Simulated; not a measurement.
The calculation used DFT PBE, scalar-relativistic, plane waves, PAW. All cells share a 420 eV cutoff and Γ-centred k meshes spaced at most about 0.3 Å⁻¹ (about 0.25 or finer for metals, 2π included). No spin polarisation.

These are static total energies at zero pressure.

Two forms of HfPb5O2 were relaxed alike.

A.

```
Hf Pb O
1.0
     3.47408    0.00000    0.00000
     0.00000    3.47408    0.00000
     0.00000    0.00000   18.88116
Hf Pb O
1 5 2
Direct
  0.00000 0.00000 0.00000
  0.50000 0.50000 0.22899
  0.50000 0.50000 0.77101
  0.00000 0.00000 0.64037
  0.50000 0.50000 0.50000
  0.00000 0.00000 0.35963
  0.50000 0.00000 0.95027
  0.00000 0.50000 0.04973
```

B.

```
Hf Pb O
1.0
     3.36458    0.00000    0.00000
    -1.68229    2.91381    0.00000
     0.00000    0.00000   22.71530
Hf Pb O
1 5 2
Direct
  0.00000 0.00000 0.00000
  0.00000 0.00000 0.22992
  0.00000 0.00000 0.77008
  0.66667 0.33333 0.63904
  0.33333 0.66667 0.36096
  0.00000 0.00000 0.50000
  0.66667 0.33333 0.95957
  0.33333 0.66667 0.04043
```

Question: Which form is favoured at zero pressure, and by what margin per atom?

Answer: B is lower, by 74 meV/atom. A has space group P-4m2 (No. 115), 28.5 Å³/atom and no gap on its mesh; B has space group P-3m1 (No. 164), 27.8 Å³/atom and no gap. Counting Hf or Pb atoms around O (for each partner element, those within 1.25 times its shortest distance or 1.15 times the sum of covalent radii, where it is the nearest in units of that sum or under 1.3), A has O 2 and B has O 3. In A, Hf has 4 O at 1.97 Å and 4 Hf at 3.47 Å; Pb on a site of symmetry 2mm is surrounded by 8 Pb at 3.47–3.48 Å and 2 O at 3.80 Å; O has 2 Hf at 1.97 Å, 4 O at 3.09 Å, 4 O at 3.47 Å and 2 Pb at 3.80 Å; 2 more sites not described. In B, Hf has 6 O at 2.15 Å and 6 Hf at 3.36 Å; Pb on a site of symmetry 3m is surrounded by 9 Pb at 3.36–3.55 Å; O is surrounded by 3 Hf at 2.15 Å and 3 O at 2.67 Å; 2 more sites not described. Both come from invented guesses.

These runs have no spin–orbit coupling, which can matter for Hf and Pb. Cells relaxed within their symmetry can be saddle points.
